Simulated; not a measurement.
Level of theory: DFT PBE, scalar-relativistic, plane waves, PAW. Settings: cutoff 420 eV, Γ-centred meshes spaced at most about 0.3 Å⁻¹, and about 0.25 Å⁻¹ or finer for metals (2π included), Gaussian smearing. Spin is collinear.

Temperature and zero-point effects are left out.

Question: Which of these relaxed structures of VMoS4 is the lowest in energy?
A.
(parallel moments up to 0.8 μB)
```xyz
6
Lattice="3.1835 0.0000 0.0000 -1.5918 2.7570 0.0000 0.0000 0.0000 14.3057" Properties=species:S:1:pos:R:3 pbc="T T T"
V     0.0000    0.0000    0.0000
Mo    0.0000    0.0000    7.1528
S     0.0000    1.8380    1.4874
S     1.5918    0.9190    5.5903
S     1.5918    0.9190    8.7153
S     0.0000    1.8380   12.8183
```

B.
(parallel moments up to 0.5 μB)
```xyz
6
Lattice="2.0699 -6.6320 0.0000 2.0699 6.6320 0.0000 0.0000 0.0000 4.1397" Properties=species:S:1:pos:R:3 pbc="T T T"
V     0.0000    0.0000    0.0000
Mo    2.0699    0.0000    2.0699
S     2.0699   -1.4347    0.0000
S     2.0699    5.1970    2.0699
S     2.0699   -5.1970    2.0699
S     2.0699    1.4347    0.0000
```

Answer: A. The other, B, lies 0.38 eV/atom higher. Forms: A P-6m2; B Cmmm. Counting S atoms around Mo and V (those within 1.25 times the shortest such distance or 1.15 times the sum of covalent radii, 1.27 where that leaves under three): A has V 6, Mo 6; B has V 8, Mo 8. Both come from invented guesses.

No dispersion correction is applied, so the spacing and binding between layers, chains or molecules are poorly described (P-6m2, Cmmm), and this can change margins and order among such cells. No Hubbard U is applied to the 3d shell of V. Another magnetic order may lie lower. Cells relaxed within their symmetry can be saddle points. Some candidate types were left out of the draw beforehand, so a known form may be missing.
